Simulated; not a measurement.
input.yaml

```yaml
crystal:
  lattice:
    - [2.3031545238, 0.0, 0.0]
    - [0.0, 2.3031545238, 0.0]
    - [0.0, 0.0, 2.3031545238]
  atoms:
    - { symbol: Ni, position: [0.0, 0.0, 0.0], spin: 0.539 }
hamiltonian:
  xc: blyp
  pseudopotentials:
    kind: paw
    paw:
      Ni: "pseudopotentials/Ni.paw"
basis:
  ecutwfc: 420
  fft_grid_basis: typed
kpoints:
  mp_grid: { grid: [15, 15, 15], shift: [0, 0, 0] }
magnetization:
  spin_polarized: true
scf:
  occupations: { method: fermi_dirac, width: 0.05 }
  lower_state_search: "off"
output:
  stress: true
  write_density: true
  write_potential: true
  elf: true
  volumetric_format: npy
```

Output

```
Engine: dft, aarch64-unknown-linux-gnu
Pseudopotentials: kind: paw
Pseudopotential: Ni, paw, valence charge 18, recommended cutoff 420 eV (normal) 
Functional definition: BLYP
  parameter beta = 0.0042
  parameter a = 0.04918
  parameter b = 0.132
  parameter c = 0.2533
  parameter d = 0.349
  exchange = b88_x(beta = beta)
  correlation = lyp_c(a = a, b = b, c = c, d = d)
Crystal: 1 atoms, lattice volume = 12.217 Å³
Basis set: ecut = 420 eV, 251 PW (Γ), exchange–correlation on 32×32×32 points (8 copies of the dense FFT grid, shifted against one another)
Bands: 14, of which v1, the nominal top of the filled ones, is band 9 counted from 1 (8 counted from 0)
Symmetry: 48 space group operations
Space group: Pm-3m (ITA 221), of the structure as read, at distance tolerance 2.3e-5 Å
Magnetic group: BNS 221.92 (UNI 1594), of the structure as read, at distance tolerance 2.3e-5 Å
k-points: 120 of 3375
Non-local potential: Ni, projectors of the file, l = 0: 3, l = 1: 2, l = 2: 3, l = 3: 1
PAW form: soft (Blöchl's): semilocal exchange-correlation on the pseudo side does not see the compensation charge
PAW frozen core: Ni, regenerated for the run's functional, and the local potential with it (the file was generated under x = pbe(κ = 0.804, μ = 0.2195149727645171), c = pbe(β = 0.06672455060314922))
PAW one-centre angular grid: Ni, 590 points (default); XC on 64 Gauss nodes
Initial density: superposition of atomic densities (chi_scale 0.1, normalization cell)
Starting moments: Σ|m| = 0.539 μB on 1 of 1 site
Initial wavefunctions: pseudopotential atomic-orbital guess
Functional: x = b88, c = lyp
SCF iter   1: F=—  HF=-5847.849251 eV  |F-HF|=—  |Δ(HF+E_count)|=         —  Δρ=6.34e-2 (↑5.26e-2 ↓6.34e-2)  dr2=1.02e0  dr2_m=7.42e-3  M=0.408 μB ∫|m|=0.418 μB  β_m=0.30  ethr=3.10e-3  ⟨swp⟩=5.8  Hψ=17430  notcnv=0
SCF iter   2: F=—  HF=-5847.741310 eV  |F-HF|=—  |Δ(HF+E_count)|=   1.08e-1  Δρ=1.68e-2 (↑1.68e-2 ↓1.54e-2)  dr2=9.50e-2  dr2_m=1.73e-3  M=0.435 μB ∫|m|=0.444 μB  β_m=0.30  ethr=3.10e-3  ⟨swp⟩=2.9  Hψ=7209  notcnv=0  defer=108
SCF iter   3: F=—  HF=-5847.722824 eV  |F-HF|=—  |Δ(HF+E_count)|=   1.85e-2  Δρ=1.07e-2 (↑1.07e-2 ↓9.68e-3)  dr2=3.83e-2  dr2_m=1.11e-3  M=0.430 μB ∫|m|=0.443 μB  β_m=0.30  ethr=5.28e-4  ⟨swp⟩=2.0  Hψ=4174  notcnv=0  defer=108
SCF iter   4: F=—  HF=-5847.703977 eV  |F-HF|=—  |Δ(HF+E_count)|=   1.88e-2  Δρ=4.03e-3 (↑3.37e-3 ↓4.03e-3)  dr2=1.71e-3  dr2_m=6.74e-4  M=0.430 μB ∫|m|=0.445 μB  β_m=1.00  ethr=2.13e-4  ⟨swp⟩=2.1  Hψ=4350  notcnv=0  defer=108
SCF iter   5: F=—  HF=-5847.706905 eV  |F-HF|=—  |Δ(HF+E_count)|=   2.93e-3  Δρ=2.38e-3 (↑2.38e-3 ↓2.27e-3)  dr2=1.25e-3  dr2_m=3.07e-5  M=0.423 μB ∫|m|=0.444 μB  β_m=0.30  ethr=9.50e-6  ⟨swp⟩=2.4  Hψ=5683  notcnv=0  defer=108
SCF iter   6: F=—  HF=-5847.708808 eV  |F-HF|=—  |Δ(HF+E_count)|=   1.90e-3  Δρ=1.24e-3 (↑1.24e-3 ↓7.00e-4)  dr2=1.96e-4  dr2_m=4.02e-5  M=0.422 μB ∫|m|=0.443 μB  β_m=0.30  ethr=6.95e-6  ⟨swp⟩=2.0  Hψ=5296  notcnv=0  defer=108
Mixer restart at iter 6: flushing history
spin-set hold released at iteration 6 (site moments contracting): the magnetisation degrees of freedom join the quasi-Newton model from the next iteration; the mixer history was flushed
SCF iter   7: F=—  HF=-5847.708998 eV  |F-HF|=—  |Δ(HF+E_count)|=   1.89e-4  Δρ=8.34e-4 (↑8.34e-4 ↓6.38e-4)  dr2=1.19e-5  dr2_m=5.70e-5  M=0.420 μB ∫|m|=0.441 μB  β_m=0.57  ethr=1.09e-6  ⟨swp⟩=1.1  Hψ=3284  notcnv=0  defer=108
SCF iter   8: F=—  HF=-5847.709379 eV  |F-HF|=—  |Δ(HF+E_count)|=   3.81e-4  Δρ=2.24e-3 (↑2.24e-3 ↓1.03e-3)  dr2=6.68e-4  dr2_m=6.02e-5  M=0.415 μB ∫|m|=0.437 μB  β_m=0.57  ethr=6.60e-8  ⟨swp⟩=2.5  Hψ=5803  notcnv=0  defer=108
SCF iter   9: F=—  HF=-5847.709312 eV  |F-HF|=—  |Δ(HF+E_count)|=   6.74e-5  Δρ=1.30e-3 (↑3.84e-4 ↓1.30e-3)  dr2=6.69e-5  dr2_m=7.63e-5  M=0.411 μB ∫|m|=0.433 μB  β_m=0.67  ethr=6.60e-8  ⟨swp⟩=2.7  Hψ=6058  notcnv=0  defer=108
SCF iter  10: F=—  HF=-5847.709326 eV  |F-HF|=—  |Δ(HF+E_count)|=   1.45e-5  Δρ=3.39e-4 (↑2.56e-4 ↓3.39e-4)  dr2=6.54e-7  dr2_m=9.74e-6  M=0.405 μB ∫|m|=0.426 μB  β_m=0.89  ethr=6.60e-8  ⟨swp⟩=2.1  Hψ=4842  notcnv=0  defer=108
SCF iter  11: F=—  HF=-5847.709329 eV  |F-HF|=—  |Δ(HF+E_count)|=   2.70e-6  Δρ=6.69e-5 (↑1.47e-5 ↓6.69e-5)  dr2=1.73e-7  dr2_m=1.81e-7  M=0.402 μB ∫|m|=0.423 μB  β_m=0.95  ethr=3.63e-9  ⟨swp⟩=2.1  Hψ=5032  notcnv=0  defer=108
iter 12 met the thresholds in force, and the SCF goes on: an eigenvalue changes by 0.51 meV, over its tolerance of 0.50 meV (output.eigenvalues, Limitations)
SCF iter  12: F=-5847.709329 eV  HF=-5847.709329 eV  |F-HF|=7.94e-9  |Δ(HF+E_count)|=   6.33e-8  Δρ=5.89e-6 (↑5.62e-6 ↓5.89e-6)  dr2=6.42e-9  dr2_m=4.63e-10  M=0.402 μB ∫|m|=0.423 μB  β_m=0.93  ethr=5.56e-10  ⟨swp⟩=9.9  Hψ=22013  notcnv=0
SCF iter  13: F=-5847.709329 eV  HF=-5847.709329 eV  |F-HF|=3.73e-11  |Δ(HF+E_count)|=  8.19e-10  Δρ=6.53e-7 (↑6.53e-7 ↓3.19e-7)  dr2=3.83e-11  dr2_m=1.09e-11  M=0.402 μB ∫|m|=0.423 μB  ethr=3.57e-11  ⟨swp⟩=5.0  Hψ=16474  notcnv=0
SCF 1 converged in 13 iterations: F = -5847.709329 eV  dr2 = 3.83e-11
SCF converged after 13 iterations
an eigenvalue changed by more than its tolerance at an iteration that met the thresholds in force, so the SCF went on 1 time: the last check found none over its tolerance
Magnetization: 0.4019 μB (9.2010 up, 8.7990 down)
Absolute magnetization: 0.4228 μB (∫|ρ↑−ρ↓|, with the PAW one-centre terms)
Spin contamination: 0.0017 ħ² per cell (⟨S²⟩ above its minimum at these occupations)
Per-site moments (μB) at R_I (Å): [(0.4099467633409956, 0.9500512410674999)]
Free energy (F): -5847.709329 eV
Harris-Foulkes:  -5847.709329 eV  (|F-HF|=3.73e-11)
Internal energy: -5847.694087 eV  (E = F + TS)
E sigma→0 (E₀):  -5847.701708 eV
Entropy (-TS):   -0.015242 eV (-15.242 meV/atom)
Fermi energy:    16.058719 eV
--- Per-component energies (eV) ---
  E_band       = -316.497850
  E_kinetic    = 284.229619
  E_local      = -3733.139629  (includes V_loc(G=0)·N_el)
  E_nonlocal   = 634.347876
  E_hartree    = 1566.965672
  E_xc         = -82.805171
  E_vxc        = -106.488123  (∫ρ·V_xc dr)
  E_paw        = -1643.549166  (= ΣΔE_a)
  E_vpaw       = -529.379817  (= ΣTr[D̂ρ^β])
  E_aug_tail   = 0.000396  (compensation charges beyond the density's cutoff)
  E_ewald      = -2873.747523
  E_core_change = 0.003837  (= ΣΔE_core)
  E_smearing   = -0.015242  (= −TS)
  E_closure    = -0.000000  (closes the sum)
  Σ components = -5847.709329   (vs F -5847.709329, Δ=0.00e0)
--- Stress (GPa, compression-positive) ---
       12.342718       0.000000       0.000000
        0.000000      12.342718       0.000000
        0.000000       0.000000      12.342718
  P = ⅓ Tr σ = 12.3427 GPa (123.427 kbar)
--- Band table (eV; the first three rows and the last of 240) ---
  k-point 0 ↑: bands = ["-86.9933", "-47.3416", "-47.3416", "-47.3416", "7.9901", "12.4303", "12.4303", "15.7914", "15.7914", "15.7914", "35.8401", "35.8401", "35.8401", "39.7827"]
  k-point 1 ↑: bands = ["-86.9920", "-47.3532", "-47.3406", "-47.3406", "8.1248", "12.4489", "12.4924", "15.7398", "15.7398", "15.7956", "34.1350", "36.0212", "36.0212", "39.8139"]
  k-point 2 ↑: bands = ["-86.9881", "-47.3860", "-47.3379", "-47.3379", "8.5205", "12.5018", "12.6744", "15.5963", "15.5963", "15.8073", "31.3356", "36.5547", "36.5547", "39.9083"]
  k-point 119 ↓: bands = ["-86.4007", "-47.0640", "-47.0638", "-47.0638", "13.1221", "13.1670", "13.1670", "17.0048", "17.0048", "27.3040", "28.0925", "28.0925", "30.4108", "33.9819"]
```

The BLYP equation of state behind this took 2.9 s on 2 threads of Arm Neoverse V1. The host was shared with other jobs. The program was a development build.
